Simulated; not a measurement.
**Stability checks on a candidate for ZnF2**

It was reached by relaxing an invented guess, and it needn't be the stable form of this composition.

Computed with DFT PBE, scalar-relativistic, plane waves, PAW. Settings of the last relaxation (6-atom cell): 420 eV, 6×6×6 k points, Gaussian smearing of 0.02 eV, no spin polarisation.

```cif
data_structure
_symmetry_space_group_name_H-M 'Fd-3m:1'
_symmetry_Int_Tables_number 227
_cell_length_a 8.8574
_cell_length_b 8.8574
_cell_length_c 8.8574
_cell_angle_alpha 90.000
_cell_angle_beta 90.000
_cell_angle_gamma 90.000
_cell_volume 694.89
loop_
_atom_site_label
_atom_site_type_symbol
_atom_site_symmetry_multiplicity
_atom_site_Wyckoff_symbol
_atom_site_fract_x
_atom_site_fract_y
_atom_site_fract_z
_atom_site_occupancy
Zn1 Zn 8 a 0.25000 0.25000 0.25000 1
F1 F 16 c 0.12500 0.12500 0.12500 1
```

The zero of energy is the elements' standard structures at the same level (F₂ as a molecule); no fitted shifts are applied.

Task: These tests were run: energy against the elements; phonons at Γ. What do they show?

Result:

```
                       test                            result
energy against the elements                    −2.193 eV/atom
               phonons at Γ  imaginary modes down to 48i cm⁻¹
```

It fails one test: phonons at Γ. So it isn't even a local minimum.

The run for the phonons used a 6×6×6 k mesh.

Wall-clock times, where recorded: PBE single point (6 atoms), 4.4 s; PBE cell relaxation (2 runs, 6 atoms), 21 to 68 s each; PBE phonon run, 4.2 min. They ran on one thread of Arm Neoverse V1. Launch command: `dft run input.yaml --threads 1 --pin off --max-ram 2560MiB --backend cpu --events-out ev --progress --plain --runs-dir out`. This isn't a like-for-like benchmark. The hosts were shared, so the times are rough. The program was a development build.
